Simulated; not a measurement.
Level of theory: DFT PBE, scalar-relativistic, plane waves, PAW. All cells share a 420 eV cutoff and Γ-centred k meshes spaced at most about 0.3 Å⁻¹ (about 0.25 or finer for metals, 2π included). No spin polarisation in the final relaxations.

These are static total energies at zero pressure. All come from trial cells, and lower structures may exist.

Question: Order these relaxed structures of Si₃Sn₂ by energy, lowest first, with the energy over the lowest of them.
A.

```
CELL_PARAMETERS angstrom
3.52456 0.00000 0.00000
-1.76228 3.05236 0.00000
0.00000 0.00000 20.23461
ATOMIC_POSITIONS crystal
Si 0.66667 0.33333 0.75000
Si 0.66667 0.33333 0.18151
Si 0.66667 0.33333 0.31849
Si 0.33333 0.66667 0.68151
Si 0.33333 0.66667 0.81849
Si 0.33333 0.66667 0.25000
Sn 0.66667 0.33333 0.93324
Sn 0.66667 0.33333 0.56676
Sn 0.33333 0.66667 0.06676
Sn 0.33333 0.66667 0.43324
```

B.

```
CELL_PARAMETERS angstrom
0.00000 2.34281 9.39326
2.28224 0.00000 9.39326
2.28224 2.34281 0.00000
ATOMIC_POSITIONS crystal
Si 0.56801 0.56801 0.43199
Si 0.00000 0.00000 0.00000
Si 0.43199 0.43199 0.56801
Sn 0.81919 0.81919 0.18081
Sn 0.18081 0.18081 0.81919
```

Answer: A (0 meV/atom), B (48 meV/atom). Forms: A P6_3/mmc; B Fmmm. Counting Si atoms around Sn (those within 1.25 times the shortest such distance or 1.15 times the sum of covalent radii; a plus sign parts nearer from farther groups; the shortest distance is added where it exceeds 1.18 times the sum of covalent radii): A has Sn 3+1 from 3.1 Å; B has Sn 5 from 3.1 Å. Even the lowest lies +0.32 eV/atom against the elements.

Cells relaxed within their symmetry can be saddle points. Some types were kept out of the candidates beforehand, so the set may lack a known form.

Run times: of two of the runs behind this (PBE cell relaxation; inputs of 5 to 10 atoms), the shorter took 5.4 min of wall time and the longer 28 min, on one thread of Intel Xeon at 2.5 GHz (Skylake/Cascade Lake). Launch command: `dft run input.yaml --threads 1 --pin off --max-ram 2560MiB --backend cpu --events-out ev --progress --plain --runs-dir out`. The hosts were shared, and the program was a development build.
